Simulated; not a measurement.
Level of theory: DFT PBE, scalar-relativistic, plane waves, PAW. All cells share a 420 eV cutoff and Γ-centred k meshes spaced at most about 0.3 Å⁻¹ (about 0.25 or finer for metals, 2π included). No spin polarisation.

Each guess is relaxed in cell and atoms at zero pressure, on a coarse mesh first where it starts far from rest and then on a converged one. The steps can't lower the symmetry of the start, but it can rise. Energies are static (0 K, no zero-point motion).

Two unrelaxed guesses for Li₆Ag:

A.

```
CELL_PARAMETERS angstrom
4.37851 0.00000 0.00000
0.00000 4.37851 0.00000
0.00000 0.00000 4.37851
ATOMIC_POSITIONS crystal
Li 0.00000 0.00000 0.29940
Li 0.00000 0.00000 0.70060
Li 0.29940 0.00000 0.00000
Li 0.70060 0.00000 0.00000
Li 0.00000 0.29940 0.00000
Li 0.00000 0.70060 0.00000
Ag 0.50000 0.50000 0.50000
```

B.

```
CELL_PARAMETERS angstrom
4.59392 0.00000 0.00000
-2.29696 3.97845 0.00000
0.00000 0.00000 3.89268
ATOMIC_POSITIONS crystal
Li 0.00000 0.33361 0.50000
Li 0.66639 0.66639 0.50000
Li 0.33361 0.00000 0.50000
Li 0.00000 0.66639 0.50000
Li 0.33361 0.33361 0.50000
Li 0.66639 0.00000 0.50000
Ag 0.00000 0.00000 0.00000
```

Task: Where do they end, and which end is lower?

Result: B ends lower, by 0.64 eV/atom. A: Pm-3m at 12.0 Å³/atom → Pm-3m at 35.5 Å³/atom; B: P6/mmm at 10.2 Å³/atom → P6/mmm at 21.9 Å³/atom. Counting all near atoms (those within 1.25 times the shortest distance at each site), the end of A has Li 5, Ag 24 and the end of B has Li 7, Ag 14. End of A. Conventional cell: a = 6.290 Å. Around Li lie 1 Li at 2.47 Å, 4 Li at 2.70 Å, 1 Li at 3.82 Å and 4 Ag at 4.62 Å; Ag is surrounded by 24 Li at 4.62 Å (long contacts). End of B. Conventional cell: a = 7.908 Å, c = 2.830 Å. Around Li lie 2 Li at 2.58 Å, 3 Li at 2.74–2.83 Å and 2 Ag at 2.94 Å; around Ag lie 2 Ag at 2.83 Å and 12 Li at 2.94 Å.

Ends held by symmetry can be saddle points. Even the lowest of the cells shown lies +0.13 eV/atom against the elements. Some types were kept out of the candidates beforehand, so the set may lack a known form.
